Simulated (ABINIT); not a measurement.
A calculation with ABINIT 10.8.3 (patched build) of SnS (native input, structure typed inline):

Contents of run.abi:

```
# Pseudopotentials
pp_dirpath "./"
pseudos "Sn.GGA_PBE-JTH.xml, S.GGA_PBE-JTH.xml"

# Structure
acell 3.5829075879 3.5829075879 3.61376 Angstrom
rprim
     0.6378143851    -0.7701901130     0.0000000000
     0.6378143851     0.7701901130     0.0000000000
     0.0000000000     0.0000000000     1.0000000000
ntypat 2
znucl 50 16
natom 2
typat 1 2
xcart
     0.0000000000     0.0000000000     0.0000000000
     4.3184588318     0.0000000000     3.4145083401
chkprim 0
chksymtnons 0
tolsym 1.0e-6

# Plane-wave basis
ecut 598.650497 eV
pawecutdg 44.0
pawxcdev 0

# k points
kptopt 1
ngkpt 8 8 7
nshiftk 1
shiftk 0.0 0.0 0.0

# Exchange and correlation
ixc 11

# Bands and occupations
nband 14
occopt 3
tsmear 0.05 eV

# SCF cycle
nstep 100
tolvrs 1.0e-9

# Output
iomode 3
prtwf 0
prteig 0
prtebands 0
prtden 1
prtvha 1
prtvclmb 1
prtpot 1
```

Potentials or basis: JTH PAW PBE v2.0.

Launch:

```sh
$ abinit run.abi > log 2>&1
```

The cell was built by a generator and needn't be a form met in nature.

Task: Write the same calculation in another form: ASE script, structure typed inline.

Result: As run:

run.py

```python
import json, os
import numpy as np
from ase.units import GPa
from ase.calculators.abinit import Abinit, AbinitProfile
from ase import Atoms

atoms = Atoms(['Sn', 'S'],
              cell=[[2.28523, -2.75952, 0.0], [2.28523, 2.75952, 0.0], [0.0, 0.0, 3.61376]],
              scaled_positions=[[0.0, 0.0, 0.0], [0.5, 0.5, 0.5]],
              pbc=True)

profile = AbinitProfile(command='abinit', pp_paths=[os.path.abspath('pseudos')])
params = dict(
    pps='pawxml', xc='PBE',
    chksymtnons=0,
    tolsym=1e-06,
    ecut=598.6505,
    pawecutdg=1197.301,
    pawxcdev=0,
    kptopt=1,
    ngkpt=[8, 8, 7],
    nshiftk=1,
    shiftk=[0.0, 0.0, 0.0],
    ixc=11,
    nband=14,
    occopt=3,
    tsmear=0.05,
    nstep=100,
    tolvrs=1e-09,
    prtwf=0,
    prtden=0,
)

atoms.calc = Abinit(profile=profile, directory='run', **params)
energy = atoms.get_potential_energy()
forces = atoms.get_forces()
stress = atoms.get_stress()
print(f'energy {energy:.6f} eV')
print('forces (eV/A)')
print(np.round(forces, 5))
print('stress (GPa, Voigt, tension positive)', np.round(stress / GPa, 4))
json.dump(dict(energy=energy, forces=forces.tolist(), stress=stress.tolist(), cell=atoms.cell.tolist(), frac=atoms.get_scaled_positions(wrap=False).tolist()), open('results.json', 'w'))
```

Potentials or basis: JTH PAW PBE v2.0.

The run is started by

```bash
$ python run.py
```

Both were run:

|  | native input, structure typed inline | ASE script, structure typed inline |
| --- | --- | --- |
| Pressure | 0.3 GPa | 0.3 GPa |
| Band gap on the k mesh | none (metal or under the smearing width) | none (metal or under the smearing width) |
| Valence electrons inside the program's atomic spheres | Sn 11.73; S 3.50 | Sn 11.73; S 3.50 |

Keys that steer only the numerical path or the files written may differ.

Cost: of two timed runs behind this (PBE single point; inputs of 2 atoms), the shorter took 33 s of wall time and the longer 34 s, on one thread of Arm Neoverse V2. The hosts were shared with other jobs.
